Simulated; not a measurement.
A run of the program:

input.yaml

```yaml
crystal:
  lattice:
    - [0.0, 3.17383, 3.17383]
    - [3.17383, 0.0, 3.17383]
    - [3.17383, 3.17383, 0.0]
  atoms:
    - { symbol: Ge, position: [0.0, 0.0, 0.0] }
    - { symbol: Se, position: [0.75, 0.75, 0.75] }
kpoints:
  mp_grid: { grid: [4, 4, 4] }
scf:
  occupations: { method: fermi_dirac, width: 0.04 }
hamiltonian:
  xc: pbe
  pseudopotentials: { kind: all_electron, lapw: { basis_error: 0.002 } }
output:
  forces: true
  stress: true
  eigenvalues: true
```

Potentials or basis: all-electron LAPW, scalar-relativistic.

Run with:

```bash
$ dft run input.yaml --threads 1 --pin off --max-ram 3072MiB --backend cpu --events-out ev --progress --plain --runs-dir out
```

Hardware: 1 thread of Arm Neoverse V1, on a shared host.

Task: How long does it take, and how much memory?

Result: It took 5.4 s on 1 thread of Arm Neoverse V1, with other jobs on the host, peak memory 0.24 GiB. Counts: scf iterations 8, plane waves 411, k points 8, bands 28.
